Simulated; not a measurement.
A relaxation of cell and atoms of B₄As₃N as one 8-atom ordering (P-4m2) on the zincblende lattice with a plane-wave code, at the level PBE. The starting cell was estimated from covalent radii.

```yaml
crystal:
  lattice:
    - [3.0668428076, 0.0, 0.0]
    - [0.0, 3.0668428076, 0.0]
    - [0.0, 0.0, 8.6743413844]
  atoms:
    - { symbol: "N", position: [0.0, 0.0, 0.0] }
    - { symbol: B, position: [0.0, 0.5, 0.875] }
    - { symbol: As, position: [0.5, 0.5, 0.75] }
    - { symbol: B, position: [0.5, 0.0, 0.625] }
    - { symbol: As, position: [0.0, 0.0, 0.5] }
    - { symbol: B, position: [0.0, 0.5, 0.375] }
    - { symbol: As, position: [0.5, 0.5, 0.25] }
    - { symbol: B, position: [0.5, 0.0, 0.125] }
kpoints:
  mp_grid: { grid: [8, 8, 4] }
hamiltonian:
  xc: pbe
scf:
  occupations: { method: fermi_dirac, width: 0.02 }
relax:
  f_tol: 0.005
  cell: {}
```

The trajectory has 10 recorded frames, each with fractional positions and then forces in eV/Å along x, y and z. The last, and any step after a large change of cell, is solved on a basis re-selected at its cell; pressure is positive in compression.

Step 1: energy 0.0 meV/atom from step 1, largest force component 6.029 eV/Å, pressure +41.02 GPa; a = 3.067 Å, b = 3.067 Å, c = 8.674 Å, α = 90.00°, β = 90.00°, γ = 90.00°
```
N  0.0000 0.0000 0.0000     0.000   0.000   0.000
B  0.0000 0.5000 0.8750     0.000   0.000   6.029
As 0.5000 0.5000 0.7500     0.000   0.000   1.425
B  0.5000 0.0000 0.6250     0.000   0.000   0.029
As 0.0000 0.0000 0.5000     0.000   0.000   0.000
B  0.0000 0.5000 0.3750     0.000   0.000  -0.029
As 0.5000 0.5000 0.2500     0.000   0.000  -1.425
B  0.5000 0.0000 0.1250     0.000   0.000  -6.029
```

Step 2: energy -341.7 meV/atom from step 1, largest force component 1.921 eV/Å, pressure +16.27 GPa; a = 3.160 Å, b = 3.160 Å, c = 8.724 Å, α = 90.00°, β = 90.00°, γ = 90.00°
```
N  0.0000 0.0000 0.0000     0.000   0.000   0.000
B  0.0000 0.5000 0.8978     0.000   0.000   1.921
As 0.5000 0.5000 0.7656     0.000   0.000   0.122
B  0.5000 0.0000 0.6320     0.000   0.000   0.260
As 0.0000 0.0000 0.5000     0.000   0.000   0.000
B  0.0000 0.5000 0.3680     0.000   0.000  -0.260
As 0.5000 0.5000 0.2344     0.000   0.000  -0.122
B  0.5000 0.0000 0.1022     0.000   0.000  -1.921
```

Step 3: energy -397.9 meV/atom from step 1, largest force component 0.221 eV/Å, pressure +3.60 GPa; a = 3.169 Å, b = 3.169 Å, c = 9.142 Å, α = 90.00°, β = 90.00°, γ = 90.00°
```
N  0.0000 0.0000 0.0000     0.000   0.000   0.000
B  0.0000 0.5000 0.9079     0.000   0.000   0.025
As 0.5000 0.5000 0.7716     0.000   0.000  -0.221
B  0.5000 0.0000 0.6354     0.000   0.000   0.158
As 0.0000 0.0000 0.5000     0.000   0.000   0.000
B  0.0000 0.5000 0.3646     0.000   0.000  -0.158
As 0.5000 0.5000 0.2284     0.000   0.000   0.221
B  0.5000 0.0000 0.0921     0.000   0.000  -0.025
```

**Question.** Estimate where the relaxation ends.

**Answer.**
Step 4: energy -403.8 meV/atom from step 1, largest force component 0.162 eV/Å, pressure +0.78 GPa; a = 3.216 Å, b = 3.216 Å, c = 9.028 Å, α = 90.00°, β = 90.00°, γ = 90.00°
```
N  0.0000 0.0000 0.0000     0.000   0.000   0.000
B  0.0000 0.5000 0.9081     0.000   0.000  -0.162
As 0.5000 0.5000 0.7709     0.000   0.000   0.050
B  0.5000 0.0000 0.6355     0.000   0.000   0.069
As 0.0000 0.0000 0.5000     0.000   0.000   0.000
B  0.0000 0.5000 0.3645     0.000   0.000  -0.069
As 0.5000 0.5000 0.2291     0.000   0.000  -0.050
B  0.5000 0.0000 0.0919     0.000   0.000   0.162
```

Step 5: energy -404.1 meV/atom from step 1, largest force component 0.044 eV/Å, pressure +0.15 GPa; a = 3.218 Å, b = 3.218 Å, c = 9.057 Å, α = 90.00°, β = 90.00°, γ = 90.00°
```
N  0.0000 0.0000 0.0000     0.000   0.000   0.000
B  0.0000 0.5000 0.9073     0.000   0.000  -0.044
As 0.5000 0.5000 0.7707     0.000   0.000   0.043
B  0.5000 0.0000 0.6356     0.000   0.000   0.022
As 0.0000 0.0000 0.5000     0.000   0.000   0.000
B  0.0000 0.5000 0.3644     0.000   0.000  -0.022
As 0.5000 0.5000 0.2293     0.000   0.000  -0.043
B  0.5000 0.0000 0.0927     0.000   0.000   0.044
```

Step 6: energy -404.1 meV/atom from step 1, largest force component 0.006 eV/Å, pressure 0.00 GPa; a = 3.219 Å, b = 3.219 Å, c = 9.062 Å, α = 90.00°, β = 90.00°, γ = 90.00°
```
N  0.0000 0.0000 0.0000     0.000   0.000   0.000
B  0.0000 0.5000 0.9072     0.000   0.000   0.002
As 0.5000 0.5000 0.7709     0.000   0.000  -0.006
B  0.5000 0.0000 0.6358     0.000   0.000   0.002
As 0.0000 0.0000 0.5000     0.000   0.000   0.000
B  0.0000 0.5000 0.3642     0.000   0.000  -0.002
As 0.5000 0.5000 0.2291     0.000   0.000   0.006
B  0.5000 0.0000 0.0928     0.000   0.000  -0.002
```

Step 7: energy -404.1 meV/atom from step 1, largest force component 0.000 eV/Å, pressure 0.00 GPa; a = 3.219 Å, b = 3.219 Å, c = 9.062 Å, α = 90.00°, β = 90.00°, γ = 90.00°
```
N  0.0000 0.0000 0.0000     0.000   0.000   0.000
B  0.0000 0.5000 0.9072     0.000   0.000   0.000
As 0.5000 0.5000 0.7709     0.000   0.000   0.000
B  0.5000 0.0000 0.6358     0.000   0.000   0.000
As 0.0000 0.0000 0.5000     0.000   0.000   0.000
B  0.0000 0.5000 0.3642     0.000   0.000   0.000
As 0.5000 0.5000 0.2291     0.000   0.000   0.000
B  0.5000 0.0000 0.0928     0.000   0.000   0.000
```

Step 8: energy -408.6 meV/atom from step 1, largest force component 0.005 eV/Å, pressure +0.45 GPa; a = 3.219 Å, b = 3.219 Å, c = 9.062 Å, α = 90.00°, β = 90.00°, γ = 90.00°
```
N  0.0000 0.0000 0.0000     0.000   0.000   0.000
B  0.0000 0.5000 0.9072     0.000   0.000   0.005
As 0.5000 0.5000 0.7709     0.000   0.000   0.001
B  0.5000 0.0000 0.6358     0.000   0.000   0.000
As 0.0000 0.0000 0.5000     0.000   0.000   0.000
B  0.0000 0.5000 0.3642     0.000   0.000   0.000
As 0.5000 0.5000 0.2291     0.000   0.000  -0.001
B  0.5000 0.0000 0.0928     0.000   0.000  -0.005
```

Step 9: energy -408.6 meV/atom from step 1, largest force component 0.001 eV/Å, pressure -0.01 GPa; a = 3.222 Å, b = 3.222 Å, c = 9.069 Å, α = 90.00°, β = 90.00°, γ = 90.00°
```
N  0.0000 0.0000 0.0000     0.000   0.000   0.000
B  0.0000 0.5000 0.9071     0.000   0.000   0.001
As 0.5000 0.5000 0.7709     0.000   0.000   0.001
B  0.5000 0.0000 0.6358     0.000   0.000   0.000
As 0.0000 0.0000 0.5000     0.000   0.000   0.000
B  0.0000 0.5000 0.3642     0.000   0.000   0.000
As 0.5000 0.5000 0.2291     0.000   0.000  -0.001
B  0.5000 0.0000 0.0929     0.000   0.000  -0.001
```

Step 10: energy -408.6 meV/atom from step 1, largest force component 0.001 eV/Å, pressure 0.00 GPa; a = 3.222 Å, b = 3.222 Å, c = 9.069 Å, α = 90.00°, β = 90.00°, γ = 90.00°
```
N  0.0000 0.0000 0.0000     0.000   0.000   0.000
B  0.0000 0.5000 0.9071     0.000   0.000   0.001
As 0.5000 0.5000 0.7709     0.000   0.000   0.001
B  0.5000 0.0000 0.6358     0.000   0.000   0.000
As 0.0000 0.0000 0.5000     0.000   0.000   0.000
B  0.0000 0.5000 0.3642     0.000   0.000   0.000
As 0.5000 0.5000 0.2291     0.000   0.000  -0.001
B  0.5000 0.0000 0.0929     0.000   0.000  -0.001
```

The walk took 8 steps and changed the volume by +15.4 %. The last SCF, on a fresh basis, lies 409 meV an atom below the first. Final cell: the symmetry is P-4m2 (No. 115, tetragonal); a = 3.222 Å, c = 9.069 Å in the conventional setting, 11.77 Å³ an atom. N is surrounded by 4 B at 1.82 Å; B is surrounded by 2 N at 1.82 Å and 2 As at 2.03 Å; As is surrounded by 4 B at 2.02–2.03 Å; B is surrounded by 4 As at 2.02–2.03 Å; As is surrounded by 4 B at 2.03 Å.

Run as `dft run input.yaml --threads 4 --pin off --max-ram 6451MiB --backend cpu --events-out ev --progress --plain --runs-dir out`. Wall time 54 s on 4 threads of Intel(R) Xeon(R) Processor @ 2.50GHz (Skylake/Cascade Lake), with other jobs on the host, load about 0.9 per core; peak host memory 0.49 GiB.

All values are calculated for a non-magnetic cell, which may be hypothetical.
